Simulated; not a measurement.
Calculated coordination and O-17 quadrupole coupling for WO2 at a changed volume

Cell: a refined structure from the COD, relaxed with PBE at fixed cell and then changed (volume scaled by 1.06, ions relaxed).

Space group P2_1/c (No. 14); a = 5.6726, b = 4.9947, c = 5.7755 Å, β = 120.44°.

| site | Wyckoff | site symmetry | x | y | z |
| --- | --- | --- | --- | --- | --- |
| W | 4e | 1 | 0.7715 | 0.0062 | 0.7849 |
| O5 | 4e | 1 | 0.8895 | 0.7784 | 0.1207 |
| O9 | 4e | 1 | 0.6084 | 0.3000 | 0.9088 |

One atom of each set is listed.

Computed with an electronic-structure code: DFT, PBE, plane waves and PAW, scalar-relativistic, collinear spin, 420 eV cutoff, Γ-centred 8×8×8 k-points, Fermi–Dirac smearing 0.05 eV. Start moments as typed (μB): 2 on each W, none on the rest.

Q(O-17) = -25.58 mb.

(1) Rank these O sites by |C_Q|, smallest first.
A. O5: 3 W at 2.00–2.05 Å; also 1 W at 3.26 Å
B. O9: 3 W at 2.05–2.12 Å

## Answers

(1) B (2.11 MHz, η = 0.73), A (2.40 MHz, η = 0.62).

At O9 V_zz stands upright on the plane through its three neighbours (within 1°).

With no gap above 0.1 eV, as in a metal, the gradients converge slowly in k; expect changes of a tenth or more on a denser mesh. Without spin–orbit coupling the gradients at and beside W can be off by some per cent, at some sites by more. At this changed cell the PBE pressure is -9 GPa. The start moments die out, and the run ends without spin.

The run behind this (12 atoms in its input) needed 2.6 min (wall time) on 4 threads of Arm Neoverse V2, with a peak memory of 2.7 GiB. Launch command: `dft run input.yaml --threads 4 --pin off --max-ram 8192MiB --backend cpu --events-out ev --progress --plain --runs-dir out`. The host was shared, and the program was a development build.
